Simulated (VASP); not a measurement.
Set up this calculation in VASP 6.6.1, as the native input.

```yaml
Task: relaxation of the atoms
Functional: r2SCAN
Potentials_or_basis: VASP PAW PBE potentials, release 64 (F, H)
Cutoff: 520 eV
k_mesh: 1 × 1 × 1
Occupations: gaussian, width 0.05 eV
Spin: no spin polarisation
Further_INCAR_settings: ALGO = Normal; EDIFF = 1e-06; IBRION = 2; EDIFFG = -0.005; NSW = 40
```

The structure of FH lies in POSCAR:

```
HF
1.0
   10.0000000000      0.0000000000      0.0000000000
    0.0000000000     10.5000000000      0.0000000000
    0.0000000000      0.0000000000     11.0000000000
F H
1 1
Direct
    0.5000000000      0.5000000000      0.5424495909
    0.5000000000      0.5000000000      0.4575504091
```

These files were run (other wordings do the same):

INCAR

```
SYSTEM = HF
  ALGO = Normal
  EDIFF = 1E-6
  EDIFFG = -0.005
  ENCUT = 520
  IBRION = 2
  ISIF = 2
  ISMEAR = 0
  LASPH = .True.
  LCHARG = .False.
  LMIXTAU = .True.
  LREAL = .False.
  LWAVE = .False.
  METAGGA = R2SCAN
  NELM = 80
  NSW = 40
  PREC = Accurate
  SIGMA = 0.05
```

KPOINTS

```
k-points
0
Gamma
  1 1 1
  0 0 0
```

Potentials or basis: VASP PAW PBE potentials, release 64 (F, H).

The run is started by

```sh
$ cat potpaw_PBE.64/F/POTCAR potpaw_PBE.64/H/POTCAR > POTCAR
$ mpirun -np 1 vasp_std > vasp.out
```

Results of the run:

```yaml
Energy_gained_by_relaxing: 0.4 meV/atom
Ionic_steps: 3
Gap_between_the_frontier_levels: 9.62 eV
```

Run time: 8.6 min on 1 thread of Intel(R) Xeon(R) 6975P-C (Granite Rapids), with other jobs on the host, peak memory 1.3 GiB.
